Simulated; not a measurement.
Theory: DFT PBE, scalar-relativistic, plane waves, PAW. Settings: cutoff 420 eV, Γ-centred meshes spaced at most about 0.3 Å⁻¹, and about 0.25 Å⁻¹ or finer for metals (2π included), Gaussian smearing. Cells run with spin keep no moment; the others have no spin polarisation.

All energies are static (0 K, no zero-point motion).

Compare these two cells of Re2GeSe3, each relaxed at this level.

A.

```yaml
crystal:
  lattice:
    - [3.11553, 0.00000, 0.00000]
    - [-1.55776, 2.69813, 0.00000]
    - [0.00000, 0.00000, 13.00902]
  atoms:
    - { symbol: Re, position: [0.33333, 0.66667, 0.65674] }
    - { symbol: Re, position: [0.66667, 0.33333, 0.34326] }
    - { symbol: Ge, position: [0.00000, 0.00000, 0.00000] }
    - { symbol: Se, position: [0.33333, 0.66667, 0.21150] }
    - { symbol: Se, position: [0.66667, 0.33333, 0.78850] }
    - { symbol: Se, position: [0.00000, 0.00000, 0.50000] }
```

B.

```yaml
crystal:
  lattice:
    - [3.03518, 0.00000, 0.00000]
    - [0.00000, 3.03518, 0.00000]
    - [0.00000, 0.00000, 13.11388]
  atoms:
    - { symbol: Re, position: [0.00000, 0.00000, 0.00925] }
    - { symbol: Re, position: [0.50000, 0.50000, 0.48419] }
    - { symbol: Ge, position: [0.50000, 0.50000, 0.14031] }
    - { symbol: Se, position: [0.00000, 0.00000, 0.60264] }
    - { symbol: Se, position: [0.00000, 0.00000, 0.36371] }
    - { symbol: Se, position: [0.50000, 0.50000, 0.89990] }
```

Question: Which form is favoured at zero pressure, and by what margin per atom?

Answer: B is lower, by 108 meV/atom. A has space group P-3m1 (No. 164), 18.2 Å³/atom and no gap on its mesh; B has space group P4mm (No. 99), 20.1 Å³/atom and no gap. Counting Ge or Se atoms around Re (for each partner element, those within 1.25 times its shortest distance or 1.15 times the sum of covalent radii, where it is the nearest in units of that sum or under 1.3), A has Re 6 and B has Re 8. Even the lower one lies +0.16 eV/atom against the reference forms of the elements (uncorrected), so neither is stable at this level. In A, Re is surrounded by 3 Se at 2.48 Å, 3 Se at 2.72 Å and 6 Re at 3.12 Å; Ge is surrounded by 6 Ge at 3.12 Å and 6 Se at 3.29 Å; Se on a site of symmetry 3m is surrounded by 3 Re at 2.48 Å, 6 Se at 3.12 Å and 3 Ge at 3.29 Å; 1 more site not described. In B, Re on its first site has 4 Se at 2.58 Å, 4 Ge at 2.75 Å and 4 Re at 3.04 Å; Ge is surrounded by 4 Re at 2.75 Å, 4 Ge at 3.04 Å and 1 Se at 3.15 Å; around Se on its first site lie 4 Re at 2.65 Å and 5 Se at 3.04–3.13 Å; 3 more sites not described. Both come from invented guesses.

Weakly bound directions are ill-defined at this level, which has no dispersion term (P-3m1, P4mm), and this can change margins and order among such cells. These runs have no spin–orbit coupling, which can matter for Re. Cells relaxed within their symmetry can be saddle points.
